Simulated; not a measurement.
**Relaxing zirconium (dhcp)**

Theory: DFT, r2SCAN, plane waves (500 eV) with PAW, scalar-relativistic. The PAW files were generated under PBE, with cores re-solved for the functional.

k-point mesh 11×11×3, Fermi-Dirac smearing 0.05 eV, starting moments 1.00 ×4 μB. Cell and atoms relax.

Starting structure:

```cif
data_structure
_symmetry_space_group_name_H-M 'P 1'
_symmetry_Int_Tables_number 1
_cell_length_a 3.2051
_cell_length_b 3.2051
_cell_length_c 10.4677
_cell_angle_alpha 90.000
_cell_angle_beta 90.000
_cell_angle_gamma 120.000
_cell_volume 93.12
loop_
_atom_site_label
_atom_site_type_symbol
_atom_site_fract_x
_atom_site_fract_y
_atom_site_fract_z
_atom_site_occupancy
Zr1 Zr 0.00000 0.00000 0.00000 1
Zr2 Zr 0.00000 0.00000 0.50000 1
Zr3 Zr 0.33333 0.66667 0.25000 1
Zr4 Zr 0.66667 0.33333 0.75000 1
```

Q: What cell does the relaxation end in?

A: P6_3/mmc with a = 3.240 Å, c = 10.375 Å (c/a = 3.202); 23.58 Å³ per atom against 23.28 at the start (1.3 %).

Q: How much energy does the relaxation gain?

A: 2.7 meV per atom.

Q: Which magnetic state does it end in?

A: non-magnetic.

A run of the r2SCAN relaxation behind this (4 atoms in its input) took 51 s of wall time on 2 threads of Intel Xeon 6975P-C (Granite Rapids), with a peak memory of 0.69 GiB. The host was shared with other jobs. The program was a development build.
